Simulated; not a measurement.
# Energy ranking of InGe3S2 structures

Method: DFT PBE, scalar-relativistic, plane waves, PAW. Settings: cutoff 420 eV, Γ-centred meshes spaced at most about 0.3 Å⁻¹, and about 0.25 Å⁻¹ or finer for metals (2π included), Gaussian smearing. No spin polarisation.

The zero of energy is the elements' standard structures at the same level; no fitted shifts are applied.

These are static total energies at zero pressure. Larger cells and other orderings weren't all tried, so the list isn't exhaustive. In P-3m1, Cmmm, P6/mmm, I4/mmm an odd number of electrons in the primitive cell allows no gap without spin; a larger cell or a magnetic state could open one. The reference form of S is held partly by dispersion forces, which this level lacks.

Invented guesses were relaxed alike, and ends that match in structure were merged. ΔE counts from the first row. Coordination counts Ge or S atoms around In (for each partner element, those within 1.25 times its shortest distance or 1.15 times the sum of covalent radii, where it is the nearest in units of that sum or under 1.3; the shortest distance is added where it exceeds 1.18 times the sum of covalent radii). The ends were matched against large subsets of the Crystallography Open Database and the Materials Project, so a missing match doesn't prove that a structure is unreported.

```csv
#,reached from,type and space group,atoms,Å³/atom,coordination,ΔE (meV/atom),gap on mesh (eV),in databases
1,Y3GeS2 type (P-3m1),P-3m1 (No. 164),6,21.3,In 6,0,0.00,no match
2,ErGa2Cu3 type (Cmmm),Cmmm (No. 65),6,23.2,In 2,119,0.00,no match
3,LaGa3Pd2 type (P6/mmm),P6/mmm (No. 191),6,23.4,In 12 from 3.8 Å,141,0.00,no match
4,random cell,I4/mmm (No. 139),6,24.7,In 4,269,0.00,no match
```

The lowest: Space group P-3m1 (No. 164), trigonal, a = 3.683 Å, c = 10.865 Å. In has 6 Ge at 3.03 Å; around Ge on a site of symmetry 3m lie 3 S at 2.68 Å and 3 In at 3.03 Å; Ge on a site of symmetry -3m is surrounded by 6 S at 2.68 Å; around S lie 6 Ge at 2.68 Å. Its energy over the elements is +0.03 eV/atom. The formation energy is too near zero to say whether this cell lies below the elements. An observed structure of this formula, if there is one, may be missing.

```cif
data_structure
_symmetry_space_group_name_H-M 'P 1'
_symmetry_Int_Tables_number 1
_cell_length_a 3.6833
_cell_length_b 3.6833
_cell_length_c 10.8649
_cell_angle_alpha 90.000
_cell_angle_beta 90.000
_cell_angle_gamma 120.000
_cell_volume 127.65
loop_
_atom_site_label
_atom_site_type_symbol
_atom_site_fract_x
_atom_site_fract_y
_atom_site_fract_z
_atom_site_occupancy
In1 In 0.00000 0.00000 0.00000 1
Ge1 Ge 0.33333 0.66667 0.19929 1
Ge2 Ge 0.66667 0.33333 0.80071 1
Ge3 Ge 0.00000 0.00000 0.50000 1
S1 S 0.33333 0.66667 0.65006 1
S2 S 0.66667 0.33333 0.34994 1
```

The second: Space group Cmmm (No. 65), orthorhombic, a = 7.498 Å, b = 9.975 Å, c = 3.719 Å. In is surrounded by 2 Ge at 2.83 Å; Ge on a site of symmetry m2m is surrounded by 4 S at 2.66 Å, 1 In at 2.83 Å and 2 Ge at 2.85 Å; Ge on a site of symmetry mmm has 4 Ge at 2.85 Å and 4 S at 3.12 Å; S is surrounded by 4 Ge at 2.66 Å and 2 Ge at 3.12 Å. Counting Ge or S atoms around In, the first has In 6 and the second has In 2. Cells relaxed within their symmetry can be saddle points. Some candidate types were left out of the draw beforehand, so a known form may be missing.
